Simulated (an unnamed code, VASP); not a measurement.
Two plane-wave programs on CaS

File INCAR:

```
SYSTEM = CaS
PREC     = Accurate       ! precision mode
ENCUT    = 520            ! plane-wave cutoff, eV
EDIFF    = 1E-6           ! SCF threshold, eV
ISMEAR   = 0              ! smearing method
SIGMA    = 0.1            ! smearing width, eV
LREAL    = .False.        ! projectors in reciprocal space
LASPH    = .True.         ! aspherical terms in the spheres
NELM     = 100            ! most SCF steps
ALGO     = Normal         ! electronic algorithm
ISIF     = 2              ! what is computed and relaxed
LWAVE    = .False.        ! write WAVECAR
LCHARG   = .False.        ! write CHGCAR
GGA      = PS             ! functional
NBANDS   = 24             ! bands
```

KPOINTS

```
Automatic mesh
0
Gamma
  4 4 4
  0 0 0
```

Contents of POSCAR:

```
CaS
1.0
   -3.9832499521      0.0000000000      0.0000000000
    0.0000000000     -3.9832499521      0.0000000000
    0.0000000000      0.0000000000      5.6331661045
Ca S
2 2
Direct
    0.0000000000      0.0000000000      0.0000000000
    0.5000000000      0.5000000000      0.5000000000
    0.5000000000      0.5000000000      0.0000000000
    0.0000000000      0.0000000000      0.5000000000
```

Input for the unnamed code:

```yaml
crystal:
  lattice:
    - [3.9832499521, 0.0, 0.0]
    - [0.0, 3.9832499521, 0.0]
    - [0.0, 0.0, -5.6331661045]
  atoms:
    - { symbol: Ca, position: [0.0, 0.0, 0.0] }
    - { symbol: Ca, position: [0.5, 0.5, 0.5] }
    - { symbol: S, position: [0.5, 0.5, 0.0] }
    - { symbol: S, position: [0.0, 0.0, 0.5] }
basis:
  ecutwfc: 420
kpoints:
  mp_grid: { grid: [4, 4, 4] }
hamiltonian:
  xc: pbesol
scf:
  occupations: { method: gaussian, width: 0.1 }
output:
  forces: true
  stress: true
  eigenvalues: true
```

The cell comes from a database or a generator and needn't be the stable form of this composition.

Alike in both runs: task single point; functional PBEsol; k mesh 4 × 4 × 4; occupations gaussian, width 0.1 eV; no spin polarisation.

```csv
,VASP,unnamed code
version,VASP 6.6.1,unnamed code
potentials or method,"VASP PAW PBE potentials, release 64 (Ca_sv, S)","scalar-relativistic, plane waves, PAW"
plane-wave cutoff (eV),520,420
valence electrons in the cell,32,32
```

```csv
,VASP,unnamed code,unnamed code less VASP
gap on the k mesh at the Fermi level (eV),2.15,2.15,+0.006
least direct gap on the mesh (eV),2.15,2.16,+0.006
pressure (GPa),0.2,0.0,-0.20
```

The functional is the same, so the differences come from potentials, cutoffs and numerics.

Caveats: the PAW data sets were made with another functional, which shifts forces and pressure a little (VASP); the run breaks the cell's symmetry a little (VASP). PBEsol gaps usually lie below the measured ones, often by a third to a half. A k mesh can miss the band edges.

Time and hardware:

|  | unnamed code | VASP |
| --- | --- | --- |
| wall time | 1.1 s | not given |
| run on | 4 threads | 1 core |
| processor | Intel Xeon at 2.7 GHz | Intel Xeon 6975P-C (Granite Rapids) |
| launch command | `dft run input.yaml --threads 4 --pin off --max-ram 8192MiB --backend cpu --events-out ev --progress --plain --runs-dir out` | `mpirun -np 1 vasp_std > vasp.out` |

Each time is that of a single run on a host shared with other jobs, which can slow it. A time includes anything else that the run computed. The unnamed code was a development build. These times show the scale of the cost.
